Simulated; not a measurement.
# InP: a single point and what it writes

The system is InP, a known structure type filled with other elements, at an estimated volume. Wanted, at the geometry given: gap or metal, charges, bonding, and the stress on the cell.

Method: DFT, PBE, no spin polarisation, plane waves, PAW.

**The experiment to reproduce.**

A printed reference work, data compilation reports, for a bulk crystal of InP at 1.6 K: band gap 1.4236 eV (direct).

How close the calculation comes is told below.

## 1. The structure

It takes space group F-43m (No. 216, cubic). Conventional cell: a = 5.963 Å, b = 5.963 Å, c = 5.963 Å, α = 90.00°, β = 90.00°, γ = 90.00°. P (site symmetry -43m) is surrounded by 4 In at 2.58 Å. In (site symmetry -43m) has 4 P at 2.58 Å as nearest neighbours.

Symmetry-reduced, conventional setting; the input below types the cell that was run:

```cif
data_structure
_symmetry_space_group_name_H-M 'F-43m'
_symmetry_Int_Tables_number 216
_cell_length_a 5.9630
_cell_length_b 5.9630
_cell_length_c 5.9630
_cell_angle_alpha 90.000
_cell_angle_beta 90.000
_cell_angle_gamma 90.000
_cell_volume 212.03
loop_
_atom_site_label
_atom_site_type_symbol
_atom_site_symmetry_multiplicity
_atom_site_Wyckoff_symbol
_atom_site_fract_x
_atom_site_fract_y
_atom_site_fract_z
_atom_site_occupancy
P1 P 4 d 0.25000 0.25000 0.75000 1
In1 In 4 a 0.00000 0.00000 0.00000 1
```

It is a restart: the density comes from an earlier run on this cell.

## 2. The run

File input.yaml:

```yaml
crystal:
  lattice:
    - [0.0, 2.981513, 2.981513]
    - [2.981513, 0.0, 2.981513]
    - [2.981513, 2.981513, 0.0]
  atoms:
    - { symbol: P, position: [0.25, 0.25, 0.25] }
    - { symbol: In, position: [0.0, 0.0, 0.0] }
  symmetry: { tolerance: 0.0003 }
kpoints:
  mp_grid: { grid: [7, 7, 7], shift: [0, 0, 0] }
  band_path:
    path:
      - [0.0, 0.0, 0.0]
      - [-0.5, -0.5, 0.0]
      - [-0.375, -0.375, 0.25]
      - [-0.375, 0.0, 0.375]
      - [0.0, 0.0, 0.0]
      - [0.0, 0.0, 0.5]
      - [-0.5, -0.25, 0.25]
      - [-0.5, -0.5, 0.0]
    npoints: 8
magnetization:
  spin_polarized: false
scf:
  occupations: { method: fermi_dirac, width: 0.0218 }
  lower_state_search: "off"
  max_iter: 200
hamiltonian:
  pseudopotentials: { kind: paw }
  xc: pbe
basis:
  ecutwfc: 420
  fft_grid_basis: typed
output:
  forces: true
  stress: true
  eigenvalues: true
  bader: true
  populations: true
  elf: true
  write_potential: true
  volumetric_format: npy
  dos:
    e_range: [-12, 8]
    de: 0.05
    projected: { site_lists: { In: [In], P: [P] } }
checkpoint:
  read: saved_state
```

The log of the run:

```text
Warning: checkpoint.read: basis.xc_grid differs: saved 1, current 2 (points along each axis for each point of the dense box; where the key is left out runs that use forces, runs that use the stress, dielectric runs by a finite field, finite-displacement phonons, runs of phonons.displacement_patterns under a GGA or a meta-GGA, phonons by method: dfpt, dielectric runs by the response, runs on support functions, runs on PAW files under a meta-GGA or a hybrid on one, runs at kind: all_electron or under a hybrid on a GGA, runs under a text's formulas of a gradient, and runs on PAW files that evaluate rPW86 or Becke's exchange or LYP's correlation can take a finer level, which can go by the root key accuracy; a number is taken as typed: the saved number, typed, holds this deck to the state's level, where the deck is accepted there); the SCF iterates at this deck's level from the saved density; a trajectory continued from that state goes on on another energy surface; basis.xc_grid: 1, typed and accepted, keeps it on the saved one
Warning: RAYON_NUM_THREADS=1 ignored (pool sized by the plan → 1); use --threads N
Engine: dft, aarch64-unknown-linux-gnu
Pseudopotentials: kind: paw
Pseudopotential: P, paw, valence charge 5, recommended cutoff 420 eV (normal), P.paw
Pseudopotential: In, paw, valence charge 13, recommended cutoff 420 eV (normal), In.paw
Functional definition: PBE
  parameter kappa = 0.804
  parameter beta = 0.06672455060314922
  exchange = pbe_x(kappa = kappa, mu = beta*pi^2/3)
  correlation = pbe_c(beta = beta)
Crystal: 2 atoms, lattice volume = 53.008 Å³
Basis set: ecut = 420 eV, 1037 PW (Γ), exchange–correlation on 60×60×60 points (8 copies of the dense FFT grid, shifted against one another)
Bands: 13, of which v1, the nominal top of the filled ones, is band 9 counted from 1 (8 counted from 0)
Symmetry: 24 space group operations
Space group: F-43m (ITA 216), of the structure as read, at distance tolerance 1.1e-3 Å
k-points: 20 of 343 (time reversal used)
Non-local potential: P, projectors of the file, l = 0: 2, l = 1: 2, l = 2: 2
Non-local potential: In, projectors of the file, l = 0: 2, l = 1: 2, l = 2: 2, l = 3: 2
PAW form: soft (Blöchl's): semilocal exchange-correlation on the pseudo side does not see the compensation charge
PAW one-centre angular grid: P, 110 points (default); XC on 64 Gauss nodes
PAW one-centre angular grid: In, 590 points (default); XC on 64 Gauss nodes
Initial density: read from a saved state, or passed on in memory by an earlier SCF of this step, an earlier step, the calling program or the single point that the run made first
Initial wavefunctions: pseudopotential atomic-orbital guess
Functional: x = pbe(κ = 0.804, μ = 0.2195149727645171), c = pbe(β = 0.06672455060314922)
iter 1 solved again at ethr=3.20e-6 eV; its pass at ethr=3.10e-3 eV (dr2=5.75e-4 eV) is discarded
SCF iter   1: F=—  HF=-6354.003520 eV  |F-HF|=—  |Δ(HF+E_count)|=         —  Δρ=5.85e-4  dr2=3.58e-4  ethr=3.20e-6  ⟨swp⟩=2.9  Hψ=2386  notcnv=0
preconditioner: auto → none  [insulator: Δε(μ)=0.428 eV  Ē_g=14.524 eV  σ=0.022 eV  W_gap=1.00  n_scr=14 (ndim 8)  ℏωp=21.6 eV  f_vac=0.023  D(μ)=0.00/eV (n_scr^D=0)  ε∞_Penn≈3.2]
SCF iter   2: F=—  HF=-6354.003498 eV  |F-HF|=—  |Δ(HF+E_count)|=   2.22e-5  Δρ=2.33e-4  dr2=2.91e-5  ethr=1.99e-6  ⟨swp⟩=2.0  Hψ=336  notcnv=0
SCF iter   3: F=—  HF=-6354.003516 eV  |F-HF|=—  |Δ(HF+E_count)|=   1.75e-5  Δρ=9.81e-5  dr2=5.60e-6  ethr=1.62e-7  ⟨swp⟩=3.0  Hψ=463  notcnv=0
SCF iter   4: F=—  HF=-6354.003522 eV  |F-HF|=—  |Δ(HF+E_count)|=   6.49e-6  Δρ=2.43e-5  dr2=2.42e-7  ethr=3.11e-8  ⟨swp⟩=2.1  Hψ=356  notcnv=0
SCF iter   5: F=-6354.003523 eV  HF=-6354.003523 eV  |F-HF|=1.07e-8  |Δ(HF+E_count)|=   2.30e-7  Δρ=4.57e-6  dr2=7.22e-9  ethr=5.56e-10  ⟨swp⟩=11.4  Hψ=2006  notcnv=0
SCF 1 converged in 5 iterations: F = -6354.003523 eV  dr2 = 7.22e-9
NSCF: frozen V_eff on 57 k-points
SCF converged after 5 iterations
Free energy (F): -6354.003523 eV
Harris-Foulkes:  -6354.003523 eV  (|F-HF|=1.07e-8)
Internal energy: -6354.003522 eV  (E = F + TS)
E sigma→0 (E₀):  -6354.003522 eV
Entropy (-TS):   -0.000000 eV (-0.000 meV/atom)
Fermi energy:    6.587098 eV
--- Per-component energies (eV) ---
  E_band       = -61.494323
  E_kinetic    = 312.166373
  E_local      = -1429.383557  (includes V_loc(G=0)·N_el)
  E_nonlocal   = 401.285107
  E_hartree    = 562.872311
  E_xc         = -275.975064
  E_vxc        = -159.029885  (∫ρ·V_xc dr)
  E_paw        = -4725.146471  (= ΣΔE_a)
  E_vpaw       = -312.276283  (= ΣTr[D̂ρ^β])
  E_aug_tail   = 0.000028  (compensation charges beyond the density's cutoff)
  E_ewald      = -1199.822249
  E_smearing   = -0.000000  (= −TS)
  E_closure    = 0.000000  (closes the sum)
  Σ components = -6354.003523   (vs F -6354.003523, Δ=0.00e0)
--- Forces (eV/Å), atoms counted from 1 ---
  atom   1  P     -0.00000000     0.00000000     0.00000000
  atom   2  In     0.00000000    -0.00000000    -0.00000000
  max |Σ_I F_I| component: 5.55e-17 eV/Å
--- Stress (GPa, compression-positive) ---
       -0.122939       0.000000      -0.000000
       -0.000000      -0.122939       0.000000
       -0.000000       0.000000      -0.122939
  P = ⅓ Tr σ = -0.1229 GPa (-1.229 kbar)
--- Band table (eV; the first three rows and the last of 20) ---
  k-point 0: bands = ["-7.7366", "-7.7366", "-7.7366", "-7.6088", "-7.6088", "-4.8159", "6.3593", "6.3593", "6.3593", "6.7909", "10.4440", "10.4440", "10.4440"]
  k-point 1: bands = ["-7.7558", "-7.7286", "-7.7286", "-7.6086", "-7.6086", "-4.6027", "4.5471", "6.1442", "6.1442", "7.8978", "10.6336", "10.7681", "10.7681"]
  k-point 2: bands = ["-7.7970", "-7.7135", "-7.7135", "-7.6052", "-7.6052", "-4.0263", "2.5407", "5.7527", "5.7527", "7.9585", "11.1688", "11.1688", "11.9306"]
  k-point 19: bands = ["-7.8606", "-7.6861", "-7.6593", "-7.6248", "-7.5960", "-2.6628", "1.0005", "3.3472", "4.1820", "9.7301", "10.9302", "12.1269", "13.0844"]
--- Löwdin populations: 2 sites ---
  site symbol       q [e]
     0      P      5.2616
     1     In     12.6965
  spilling = 0.002325 (of n_electrons = 18.000000)
--- Bader charges: 2 sites ---
  site symbol  charge [e]  shift [e]
     0      P     -0.8845     0.0029
     1     In      0.8845     0.0029
  estimated error of the sums over rays = 1.7e-4 e
```

It took 21 s on 1 thread of an Arm CPU, shared host; peak memory 0.31 GiB.

## 3. How far from equilibrium

All forces vanish by the symmetry of the sites.

Principal stresses (compression positive): -0.12, -0.12, -0.12 GPa; their mean, the pressure, is -0.12 GPa.

## 4. Bands along the path

From bands.tsv, levels at the corners of the path, in eV from the valence-band top on the mesh:

| point | band 7 | band 8 | band 9 | band 10 | band 11 | band 12 |
| --- | --- | --- | --- | --- | --- | --- |
| Γ | 0.00 | 0.00 | 0.00 | 0.43 | 4.08 | 4.08 |
| X | -5.53 | -2.15 | -2.15 | 1.85 | 2.26 | 8.89 |
| U | -5.40 | -3.06 | -1.80 | 2.38 | 4.28 | 7.36 |
| K | -5.40 | -3.06 | -1.80 | 2.38 | 4.28 | 7.36 |
| Γ | 0.00 | 0.00 | 0.00 | 0.43 | 4.08 | 4.08 |
| L | -5.47 | -0.90 | -0.90 | 1.38 | 4.80 | 4.80 |
| W | -5.39 | -2.74 | -2.69 | 4.17 | 4.28 | 5.44 |
| X | -5.53 | -2.15 | -2.15 | 1.85 | 2.26 | 8.89 |

The same bands between the corners:

```
distance (1/Å)  band 9  band 10
          0.00    0.00     0.43
          0.26   -0.47     1.96
          0.53   -1.30     2.52
          0.79   -1.93     1.98
          1.05   -2.15     1.85
          1.15   -2.13     1.95
          1.24   -2.06     2.10
          1.33   -1.95     2.23
          1.43   -1.80     2.38
          1.59   -1.93     2.90
          1.75   -2.13     3.71
          1.91   -1.93     2.90
          2.07   -1.80     2.38
          2.35   -1.18     2.83
          2.63   -0.53     2.64
          2.91   -0.12     1.78
          3.19    0.00     0.43
          3.42   -0.17     1.45
          3.65   -0.51     1.65
          3.87   -0.79     1.46
          4.10   -0.90     1.38
          4.29   -1.06     2.06
          4.47   -1.51     3.02
          4.66   -2.13     3.71
          4.85   -2.69     4.17
          4.98   -2.62     3.60
          5.11   -2.44     2.73
          5.24   -2.24     2.09
          5.37   -2.15     1.85
```

## 5. States by energy

States per cell by energy window, from dos.tsv and pdos.tsv (tetrahedra; eV from the Fermi level):

| from | to | total | In s | In p | P s | P p |
| --- | --- | --- | --- | --- | --- | --- |
| -6.0 | -5.0 | 1.20 | 0.50 | 0.08 | 0.05 | 0.55 |
| -5.0 | -4.0 | 0.49 | 0.16 | 0.04 | 0.05 | 0.23 |
| -4.0 | -3.0 | 0.46 | 0.06 | 0.11 | 0.03 | 0.25 |
| -3.0 | -2.0 | 1.70 | 0.06 | 0.50 | 0.03 | 1.09 |
| -2.0 | -1.0 | 1.79 | 0.03 | 0.41 | 0.01 | 1.32 |
| -1.0 | 0.0 | 0.36 | 0.00 | 0.05 | 0.00 | 0.30 |
| 0.0 | 1.0 | 0.01 | 0.00 | 0.00 | 0.00 | 0.00 |
| 1.0 | 2.0 | 0.30 | 0.09 | 0.07 | 0.06 | 0.06 |
| 2.0 | 3.0 | 1.68 | 0.42 | 0.45 | 0.20 | 0.46 |

On the mesh the valence top lies at -0.23 eV and the conduction bottom at 0.20 eV on this scale.

## 6. How the electrons are shared

Gathered by element (positive charge: electrons given up): Löwdin charges also hold the electrons that the projection spills.

| element | atoms | Bader charge (e) | Bader volume (Å³) | Löwdin charge (e) |
| --- | --- | --- | --- | --- |
| P | 1 | -0.88 | 30.2 | -0.26 |
| In | 1 | +0.88 | 22.8 | +0.30 |

## 7. Fields in real space

Maps in the plane spanned by b and c at height 0.250 along a (axes of the input's cell), one cell: b runs left to right (13 points from zero), c bottom to top (13 points), 60° apart. Near the nuclei they are pseudo-fields.

Valence density. Values in e/Å³, 13 rows by 13 columns:
```
0.63 0.33 0.22 0.21 0.22 0.24 0.23 0.22 0.21 0.23 0.39 0.73 0.91
0.68 0.39 0.21 0.14 0.11 0.11 0.11 0.11 0.12 0.15 0.24 0.46 0.73
0.46 0.35 0.21 0.12 0.07 0.06 0.05 0.05 0.06 0.08 0.13 0.24 0.39
0.31 0.29 0.21 0.13 0.07 0.04 0.03 0.03 0.03 0.05 0.08 0.15 0.23
0.30 0.33 0.28 0.18 0.10 0.05 0.03 0.02 0.02 0.03 0.06 0.12 0.21
0.37 0.48 0.46 0.33 0.19 0.09 0.04 0.02 0.02 0.03 0.05 0.11 0.22
0.45 0.66 0.72 0.62 0.39 0.20 0.09 0.04 0.03 0.03 0.05 0.11 0.23
0.48 0.67 0.60 0.62 0.65 0.41 0.20 0.09 0.05 0.04 0.06 0.11 0.24
0.46 0.65 0.31 0.13 0.42 0.65 0.39 0.19 0.10 0.07 0.07 0.11 0.22
0.39 0.68 0.51 0.07 0.13 0.62 0.62 0.33 0.18 0.13 0.12 0.14 0.21
0.31 0.53 0.75 0.51 0.31 0.60 0.72 0.46 0.28 0.21 0.21 0.21 0.22
0.29 0.36 0.53 0.68 0.65 0.67 0.66 0.48 0.33 0.29 0.35 0.39 0.33
0.40 0.29 0.31 0.39 0.46 0.48 0.45 0.37 0.30 0.31 0.46 0.68 0.63
```

ELF. Values, 13 rows by 13 columns:
```
0.27 0.21 0.31 0.57 0.68 0.67 0.68 0.67 0.51 0.26 0.22 0.28 0.29
0.28 0.23 0.20 0.28 0.37 0.43 0.44 0.42 0.35 0.26 0.20 0.25 0.28
0.23 0.22 0.20 0.20 0.17 0.16 0.17 0.17 0.16 0.18 0.20 0.20 0.22
0.25 0.25 0.26 0.25 0.15 0.08 0.05 0.04 0.05 0.09 0.18 0.26 0.26
0.59 0.60 0.58 0.48 0.30 0.12 0.04 0.02 0.02 0.05 0.16 0.35 0.51
0.80 0.85 0.84 0.78 0.62 0.35 0.12 0.03 0.02 0.04 0.17 0.42 0.67
0.80 0.86 0.87 0.85 0.78 0.63 0.36 0.12 0.04 0.05 0.17 0.44 0.68
0.76 0.69 0.46 0.49 0.73 0.75 0.63 0.35 0.12 0.08 0.16 0.43 0.67
0.79 0.63 0.03 0.00 0.11 0.73 0.78 0.62 0.30 0.15 0.17 0.37 0.68
0.81 0.84 0.26 0.00 0.00 0.49 0.85 0.78 0.48 0.25 0.20 0.28 0.57
0.67 0.87 0.84 0.26 0.03 0.46 0.87 0.84 0.58 0.26 0.20 0.20 0.31
0.30 0.70 0.87 0.84 0.63 0.69 0.86 0.85 0.60 0.25 0.22 0.23 0.21
0.22 0.30 0.67 0.81 0.79 0.76 0.80 0.80 0.59 0.25 0.23 0.28 0.27
```

Atoms within 0.2 Å of the plane, in fractions of b and c: P at (0.25, 0.25).

Along short contacts, where the density is least:

| contact | length (Å) | minimum at (fraction) | density (e/Å³) | ELF |
| --- | --- | --- | --- | --- |
| P1–In2 | 2.582 | none clear | – | – |

## 8. Outcome

| quantity | value |
| --- | --- |
| largest force | 0.000 eV/Å |
| pressure | -0.1 GPa |
| formation energy (elements from separate runs) | -0.24 eV/atom |
| gap (mesh and path) | 0.43 eV, direct |
| Bader charges | P -0.88, In +0.88 e |

It is gapped: 0.43 eV, direct at the points sampled. Gaps from semilocal functionals tend to lie below the measured ones. In loses most charge (+0.88 e on average) and P gains most (-0.88 e). At -0.1 GPa the volume is near equilibrium. Against the elements' reference phases (P black phosphorus, In body-centred tetragonal; separate runs with the same functional) the formation energy is -0.24 eV per atom, a bound cell by that test.

Against the measured gap of InP, 1.4236 eV (direct; 1.6 K; a printed reference work, data compilation), the calculated 0.43 eV is off by -69.7 %. The calculation is for zero temperature, without spin-orbit coupling, at a pressure of -0.1 GPa, and reads a Kohn-Sham gap on the points sampled.
